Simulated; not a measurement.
**4 guesses for HfZrSe₃ and where they end**

Level of theory: DFT PBE, scalar-relativistic, plane waves, PAW. All cells share a 420 eV cutoff and Γ-centred k meshes spaced about 0.3 Å⁻¹ or finer (0.25 for metals, 2π included). No spin polarisation in the final relaxations.

Each guess was relaxed in cell and atoms at zero pressure, within the symmetry of its start. These are static total energies at zero pressure. Coordination counts Se atoms around Hf and Zr (those within 1.25 times the shortest such distance or 1.15 times the sum of covalent radii).

```tsv
guess	made from	start group	V start (Å³/atom)	end group	V end (Å³/atom)	coordination at the end	gap on mesh (eV)	E over the lowest end (meV/atom)
1	a cell proposed by chemical analogy	R-3	23.1	R-3	24.0	Hf 6, Zr 6	0	74
2	a cell proposed by chemical analogy	P3m1	23.1	P3m1	24.8	Hf 6, Zr 6	0	108
3	a cell proposed by chemical analogy	R-3	23.1	R-3	23.6	Hf 6, Zr 6	0	0
4	a cell proposed by chemical analogy	P3m1	23.1	?	?	?	?	?
```

Guess 4 as it starts:

```
Zr Hf Se
1.0
     3.72000    0.00000    0.00000
    -1.86000    3.22161    0.00000
     0.00000    0.00000    9.64000
Zr Hf Se
1 1 3
Direct
  0.33333 0.66667 0.49000
  0.00000 0.00000 0.16000
  0.33333 0.66667 0.00000
  0.66667 0.33333 0.32000
  0.00000 0.00000 0.66000
```

Question: Predict the end of this guess and its energy over the lowest end.

Answer: It ends in space group P3m1 (No. 156), with a = 3.842 Å, c = 10.021 Å, 25.6 Å³/atom and no gap; its coordination is Hf 6, Zr 6. It lies 97 meV/atom over the lowest end, above guess 1 and below guess 2. Counting Se atoms around Hf and Zr, this end and the lowest (guess 3) both have Hf 6, Zr 6.

```xyz
5
Lattice="3.8416 0.0000 0.0000 -1.9208 3.3269 0.0000 0.0000 0.0000 10.0213" Properties=species:S:1:pos:R:3 pbc="T T T"
Zr    0.0000    2.2179    4.8351
Hf    0.0000    0.0000    1.6997
Se    0.0000    2.2179    0.1725
Se    1.9208    1.1090    3.2415
Se    0.0000    0.0000    6.3859
```

Energies over the elements count from the elements' standard structures at the same level, with no fitted energy shifts.

Question: Is the lowest end bound against the elements?

Answer: Yes: its formation energy is −1.31 eV/atom. Whether it is stable depends on the other phases of the system, which aren't compared here.

For metals, differences of a few meV/atom aren't resolved. No dispersion correction is applied, so the spacing and binding between layers, chains or molecules are poorly described (P3m1 at 25.6 Å³/atom, P3m1 at 24.8 Å³/atom), and this can change margins and order among such cells. Spin–orbit coupling, which can matter for Hf, is left out. The reference form of Se is held partly by dispersion forces, which this level lacks. Cells relaxed within their symmetry can be saddle points. A lower structure may well exist outside this small set. Some types were kept out of the candidates beforehand, so the set may lack a known form.

Run times: 8 of the runs behind this (PBE cell relaxation; inputs of 5 to 10 atoms) needed 26 s to 7.7 min of wall time each (median 3 min), on one thread of Intel Xeon Platinum 8259CL (Skylake/Cascade Lake). Launch command: `dft run input.yaml --threads 1 --pin off --max-ram 2560MiB --backend cpu --events-out ev --progress --plain --runs-dir out`. The hosts were shared, and the program was a development build.
